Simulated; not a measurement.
# Forms of Nb5N: one energy to predict

The calculation used DFT PBE, scalar-relativistic, plane waves, PAW. Settings: cutoff 420 eV, Γ-centred meshes spaced at most about 0.3 Å⁻¹, and about 0.25 Å⁻¹ or finer for metals (2π included), Gaussian smearing. No spin polarisation.

All energies are static (0 K, no zero-point motion). Rows are sorted by volume; energies count from the lowest form computed. Coordination counts Nb atoms around N (those within 1.25 times the shortest such distance or 1.15 times the sum of covalent radii, 1.27 where that leaves under three; a plus sign parts nearer from farther groups). The table shows 5 of 8 forms computed.

| row | form | source | atoms | coordination | V (Å³/atom) | gap on mesh (eV) | ΔE (meV/atom) |
| --- | --- | --- | --- | --- | --- | --- | --- |
| 1 | P4/nmm | invented | 12 | N 6 | 15.7 | 0 | 46 |
| 2 | I4/mmm | invented | 6 | N 2+4 | 16.0 | 0 | 0 |
| 3 | P-3m1 | invented | 6 | N 6 | 16.2 | 0 | 131 |
| 4 | I4/m | invented | 6 | N 6 | 16.2 | 0 | 87 |
| 5 | P-6m2 | invented | 6 | N 3+2 | 18.0 | 0 | ? |

The cell of row 5:

```
Nb N
1.0
     3.33709    0.00000    0.00000
    -1.66854    2.89000    0.00000
     0.00000    0.00000   11.22274
Nb N
5 1
Direct
  0.66667 0.33333 0.00000
  0.00000 0.00000 0.79330
  0.00000 0.00000 0.20670
  0.66667 0.33333 0.39082
  0.66667 0.33333 0.60918
  0.00000 0.00000 0.00000
```

Question: How far above the lowest form does the open row lie?

Answer: 0.50 eV/atom, which puts it above row 3, the highest in the table. Counting Nb atoms around N, row 5 has N 3+2 and the lowest form (row 2) has N 2+4.

An observed structure of this formula, if there is one, may be missing.

Cells relaxed within their symmetry can be saddle points. Some structure types and database cells were kept out of the candidates from the start, so a known form may be missing.

The open form's energy of 0.50 eV/atom fits its geometry. Nitrogen sits in an elongated trigonal bipyramid, with three in-plane Nb–N contacts squeezed below the usual bond length and two longer axial ones. Away from nitrogen, two Nb layers lie directly atop one another, which forces very short Nb–Nb contacts yet leaves the metal loosely packed, hence the largest volume in the table. Strain in the metal framework and a poor nitrogen site probably both contribute; the total energy doesn't separate them.

Coordination number alone doesn't set the order, since the three forms with six-coordinate nitrogen differ clearly in energy. Nor does density, as the most compact form isn't the lowest. The 2+4 environment of the lowest form resembles the octahedral interstice of bcc niobium, which suggests that keeping the host's metallic bonding largely intact outweighs a regular nitrogen octahedron. The ranking doesn't show whether even this form would survive against separation into nitrogen-poor niobium and Nb2N.
